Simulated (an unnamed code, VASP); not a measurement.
CdO with different potentials

System: CdO (rock salt type, first atom moved by 0.06 Å along [111]), 2 atoms in the cell.

```
CELL_PARAMETERS angstrom
0.00000 2.39000 2.39000
2.39000 0.00000 2.39000
2.39000 2.39000 0.00000
ATOMIC_POSITIONS crystal
Cd 0.00725 0.00725 0.00725
O 0.50000 0.50000 0.50000
```

All runs use HSE06; k-mesh 4×4×4 Γ-centred; Fermi–Dirac smearing of 0.05 eV; no spin polarisation. Exact exchange at q = 0 is regularized (HFRCUT = 0 in VASP). VASP pressures are printed at a fixed basis; the unnamed code's pressures include its basis correction. The all-electron reference is a plane-wave run on PAW datasets generated for this crystal and functional, not LAPW.

```csv
run,pressure (GPa),Fx on Cd1 (eV/Å)
"VASP, Cd/O, 520 eV",-4.64,-0.088
"unnamed-code PAW soft set 1, 420 eV",-5.87,-0.075
"unnamed-code PAW hard set, 700 eV",-5.93,-0.076
"unnamed code hand-made PAW, 930 eV",-5.89,-0.076
```

Q: What does the all-electron calculation give for these quantities?

A: unnamed-code all-electron PAW datasets made for this crystal, 360 eV: pressure -5.92 GPa, Fx on Cd1 -0.076 eV/Å. All forces:

```csv
atom,Fx (eV/Å),Fy (eV/Å),Fz (eV/Å)
Cd1,-0.076,-0.076,-0.076
O2,0.076,0.076,0.076
```

The k-mesh is coarse, so these values belong to this mesh and can lie far from the converged ones. Potentials made with PBE were used with another functional (at least in: VASP, Cd/O, 520 eV; unnamed-code PAW hard set, 700 eV).
